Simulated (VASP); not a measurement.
# GaN: convergence, molecular dynamics at constant energy

GaN, F-43m (no. 216), 8 atoms in the cell. PBE, molecular dynamics; PAW potentials Ga_d, N (PBE set). VASP 6.6.1.

Wanted: spread of the conserved energy within 0.5 meV/atom; rise of the mean potential energy above the start within 2 meV/atom; mean pressure within 0.5 GPa.

Ensemble: NVE; Starting temperature (K): 600.

POSCAR:
```
GaN
1.0
    4.5070012150      0.0000000000      0.0000000000
    0.0000000000      4.5070012150      0.0000000000
    0.0000000000      0.0000000000      4.5070012150
Ga N
4 4
Direct
    0.0000000000      0.0000000000      0.0000000000
    0.0000000000      0.5000000000      0.5000000000
    0.5000000000      0.0000000000      0.5000000000
    0.5000000000      0.5000000000      0.0000000000
    0.2500000000      0.2500000000      0.7500000000
    0.2500000000      0.7500000000      0.2500000000
    0.7500000000      0.2500000000      0.2500000000
    0.7500000000      0.7500000000      0.7500000000
```

The series start from Time step (fs): 1; Electronic algorithm: Normal; Electronic threshold (eV): 1e-5; Cutoff (eV): 400. Each series keeps the choices made before it, and each single choice may use up half of a tolerance.

## Time step (fs)

| Time step (fs) | Spread of the conserved energy (meV/atom) | Rise of the mean potential energy above the start (meV/atom) | Mean pressure (GPa) | Time (s) |
|---|---|---|---|---|
| 3 | 1.26 | 30.1 | 2.51 | 18 |
| 2 | 0.54 | 30.9 | 2.52 | 28 |
| 1.5 | 0.32 | 31.4 | 2.51 | 32 |
| 1 | 0.20 | 31.4 | 2.50 | 55 |
| 0.5 (reference) | 0.06 | 31.7 | 2.50 | 82 |

Chosen: 1, the loosest value from which every tighter one stays within half of the tolerance.

## Electronic algorithm

| Electronic algorithm | Spread of the conserved energy (meV/atom) | Rise of the mean potential energy above the start (meV/atom) | Mean pressure (GPa) |
|---|---|---|---|
| Normal | 0.20 | 31.4 | 2.50 |
| Fast | 0.18 | 31.4 | 2.50 |
| VeryFast | 0.16 | 31.4 | 2.51 |
| All | 0.16 | 31.4 | 2.50 |

Chosen: Normal.

## Electronic threshold (eV)

| Electronic threshold (eV) | Spread of the conserved energy (meV/atom) | Rise of the mean potential energy above the start (meV/atom) | Mean pressure (GPa) | Time (s) |
|---|---|---|---|---|
| 0.001 | 1.00 | 31.6 | 2.49 | 65 |
| 0.0001 | 0.17 | 31.4 | 2.50 | 58 |
| 1e-5 | 0.20 | 31.4 | 2.50 | 55 |
| 1e-6 | 0.14 | 31.4 | 2.50 | 64 |
| 1e-7 (reference) | 0.14 | 31.4 | 2.50 | 60 |

Chosen: 0.0001.

## Cutoff (eV)

| Cutoff (eV) | Spread of the conserved energy (meV/atom) | Rise of the mean potential energy above the start (meV/atom) | Mean pressure (GPa) | Time (s) |
|---|---|---|---|---|
| 300 | 0.23 | 32.2 | -12.87 | 43 |
| 360 | 0.18 | 31.3 | -1.65 | 54 |
| 400 | 0.17 | 31.4 | 2.50 | 58 |
| 460 | 0.16 | 31.5 | 5.47 | 63 |
| 520 | 0.18 | 31.5 | 5.97 | 85 |
| 580 (reference) | 0.17 | 31.5 | 5.91 | 61 |

Chosen: 520.

The chosen value ran slower here than the next tighter one.

## All choices together

| Input | Spread of the conserved energy (meV/atom) | Rise of the mean potential energy above the start (meV/atom) | Mean pressure (GPa) | Time (s) |
|---|---|---|---|---|
| default tags, one k point, 3 fs step (naive) | 0.89 | 33.6 | 8.87 | 8.3 |
| chosen settings | 0.18 | 31.5 | 5.97 | 85 |
| reference settings throughout | 0.04 | 31.8 | 5.90 | 122 |

The tolerance is met.

## The input

INCAR:
```
  GGA = PE
  PREC = Normal
  ENCUT = 520
  EDIFF = 1E-4
  NELMIN = 4
  NELM = 60
  ALGO = Normal
  LREAL = Auto
  LASPH = T
  ISMEAR = 0
  SIGMA = 0.05
  ISYM = 0
  LWAVE = F
  LCHARG = F
  IBRION = 0
  NSW = 40
  POTIM = 1.0
  TEBEG = 600
  MDALGO = 1
  ANDERSEN_PROB = 0.0
  ISIF = 2
  RANDOM_SEED = 263614 0 0
  KPAR = 4
```

KPOINTS:
```
k-points
0
Monkhorst-Pack
  2 2 2
```

Commands:
```
cat potpaw_PBE.64/Ga_d/POTCAR potpaw_PBE.64/N/POTCAR > POTCAR
mpirun -np 4 vasp_std > vasp.out
```

Limits: 40 fs of 8 atoms are too short for converged averages; so short a run can't show a slow drift of the energy; NELMIN = 4 forces that many electronic steps, so a loose EDIFF looks better here than it is; the cell is only 4.5 Å across, so each atom moves in step with near copies of itself.

The chosen input took VASP 6.6.1 85 s on 4 cores (Intel Xeon 6975P-C (Granite Rapids)), a shared host.

## An input that fails: time step far too long

It runs to its end, but against the unchanged starting input it is off by 3.38 meV/atom in the spread of the conserved energy, 0.9 meV/atom in the rise of the mean potential energy above the start, 0.07 GPa in the mean pressure.

Changes against the starting input:
```
- NSW = 40
- POTIM = 1.0
+ NSW = 8
+ POTIM = 5.0
```
